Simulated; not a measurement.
# Ga2AsP: the band gap up the ladder of functionals

An exercise on one series of results from a longer session: the logs are not shown, and one member is left open.

Program: an electronic-structure code. PAW datasets, plane waves. All values are calculated for a non-magnetic cell, which may be hypothetical.

## The cell

The cell was relaxed beforehand with r2SCAN.

The symmetry is P-4m2 (No. 115, tetragonal); a = 3.932 Å, c = 11.104 Å in the conventional setting, 21.46 Å³ an atom. P has 4 Ga at 2.38 Å; Ga has 4 P at 2.38 Å; Ga has 2 P at 2.38 Å and 2 As at 2.44 Å; As has 4 Ga at 2.43–2.44 Å; Ga has 4 As at 2.43 Å.

As a file:

```xyz
8
Lattice="3.9321 0.0000 0.0000 0.0000 3.9321 0.0000 0.0000 0.0000 11.1039" Properties=species:S:1:pos:R:3 pbc="T T T"
P     1.9660    0.0000    1.3403
Ga    1.9660    1.9660    0.0000
P     0.0000    1.9660    9.7636
Ga    0.0000    0.0000    8.4249
As    1.9660    0.0000    6.9873
Ga    1.9660    1.9660    5.5520
As    0.0000    1.9660    4.1166
Ga    0.0000    0.0000    2.6790
```

Set-up of the first run:

File input.yaml:

```yaml
crystal:
  lattice:
    - [3.9320887697, 0.0, 0.0]
    - [0.0, 3.9320887697, 0.0]
    - [0.0, 0.0, 11.1039088626]
  atoms:
    - { symbol: P, position: [0.5, 0.0, 0.1207086027] }
    - { symbol: Ga, position: [0.5, 0.5, 0.0] }
    - { symbol: P, position: [0.0, 0.5, 0.8792913973] }
    - { symbol: Ga, position: [0.0, 0.0, 0.7587347052] }
    - { symbol: As, position: [0.5, 0.0, 0.6292650139] }
    - { symbol: Ga, position: [0.5, 0.5, 0.5] }
    - { symbol: As, position: [0.0, 0.5, 0.3707349861] }
    - { symbol: Ga, position: [0.0, 0.0, 0.2412652948] }
kpoints:
  mp_grid: { grid: [6, 6, 2] }
  band_path:
    path:
      - [[0.0, 0.0, 0.0], [0.0, 0.5, 0.0], [0.5, 0.5, -1.174188167259e-33], [0.0, 0.0, 0.0], [9.852805491798e-51, 0.0, 0.5], [9.852805491798e-51, 0.5, 0.5], [0.5, 0.5, 0.5], [9.852805491798e-51, 0.0, 0.5]]
      - [[0.0, 0.5, 0.0], [9.852805491798e-51, 0.5, 0.5]]
      - [[0.5, 0.5, -1.174188167259e-33], [0.5, 0.5, 0.5]]
    npoints: 10
hamiltonian:
  xc: pbe
scf:
  occupations: { method: fermi_dirac, width: 0.02 }
  n_extra_bands: 6
output:
  forces: true
  stress: true
  eigenvalues: true
  write_density: true
  write_potential: true
  elf: true
  volumetric_format: npy
```

On the command line:

```bash
> dft run input.yaml --threads 4 --pin off --max-ram 6451MiB --backend cpu --events-out ev --progress --plain --runs-dir out
```

Steps of the session up to this table: PBE band path; r2SCAN; HSE06; Single point with PBE+SOC; PBE0.

One of the session's tables, all rows but one given; the rest of the session is left out.

| level | gap (eV) |
| --- | --- |
| PBE | ? |
| r2SCAN | 1.59 |
| HSE06 | 2.02 |
| PBE+SOC | 1.01 |
| PBE0 | 2.66 |

Estimate the missing values for PBE.

**Answer.** gap (eV): 1.08. In the column «gap (eV)» it lies between PBE+SOC (1.01) and r2SCAN (1.59).

Meshes: PBE 6×6×2, r2SCAN 6×6×2, HSE06 4×4×2, PBE+SOC 6×6×2, PBE0 4×4×2

PBE+SOC gives the least gap, 1.01 eV, and PBE0 the largest, 2.66 eV. Against HSE06, PBE is short by 0.94 eV, at 54 % of it, and r2SCAN 79 %. PBE0 lies 0.64 eV above HSE06, which differs from it by screening the long-range exchange.

To keep in mind: Warnings in the runs' records: stress exchange threshold loose, stress scf threshold loose.

Time and hardware: 5 timed runs behind this (inputs of 8 atoms) took 12 s to 1.7 min of wall time each (median 50 s), on 4 threads of Arm Neoverse V2. For example: r2SCAN single point, 12 s; PBE band structure, 16 s; PBE0 single point, 1.7 min; HSE06 single point, 1.7 min. This isn't a like-for-like benchmark. The hosts were shared, and the program was a development build.
